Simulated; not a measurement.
All numbers below come from DFT PBE, scalar-relativistic, plane waves, PAW, and for the lanthanide a 4f-in-core norm-conserving potential. All cells share a 660 eV cutoff and Γ-centred k meshes spaced at most about 0.3 Å⁻¹ (about 0.25 or finer for metals, 2π included). No spin polarisation.

All energies are static (0 K, no zero-point motion).

Task: Order these relaxed structures of PrAl₃Mo₂ by energy, lowest first, with the energy over the lowest of them.
A.

```xyz
6
Lattice="3.3743 0.0000 0.0000 0.0000 3.3743 0.0000 0.0000 0.0000 9.9569" Properties=species:S:1:pos:R:3 pbc="T T T"
Pr    0.0000    0.0000    0.0000
Al    1.6871    1.6871    2.3049
Al    1.6871    1.6871    4.9784
Al    1.6871    1.6871    7.6520
Mo    0.0000    0.0000    3.7305
Mo    0.0000    0.0000    6.2263
```

B.

```xyz
6
Lattice="1.9832 -6.4160 0.0000 1.9832 6.4160 0.0000 0.0000 0.0000 4.4690" Properties=species:S:1:pos:R:3 pbc="T T T"
Pr    0.0000    0.0000    0.0000
Al    1.9832    0.0000    2.2345
Al    1.9832    2.3203    0.0000
Al    1.9832   -2.3203    0.0000
Mo    1.9832    4.0163    2.2345
Mo    1.9832   -4.0163    2.2345
```

Result: A (0 meV/atom), B (209 meV/atom). Forms: A P4/mmm; B Cmmm. Counting all near atoms (those within 1.25 times the shortest distance at each site; a plus sign parts nearer from farther groups; a slash parts the counts of unlike sites): A has Pr 12+2, Al 5+4/10, Mo 9; B has Pr 12, Al 12, Mo 10. Both come from invented guesses. Shaken at random and relaxed again, A came back.

Cells without such a test can be saddle points. Some types were kept out of the candidates beforehand, so the set may lack a known form.

The lanthanide is trivalent by construction, without f bands, f moments or other valences.
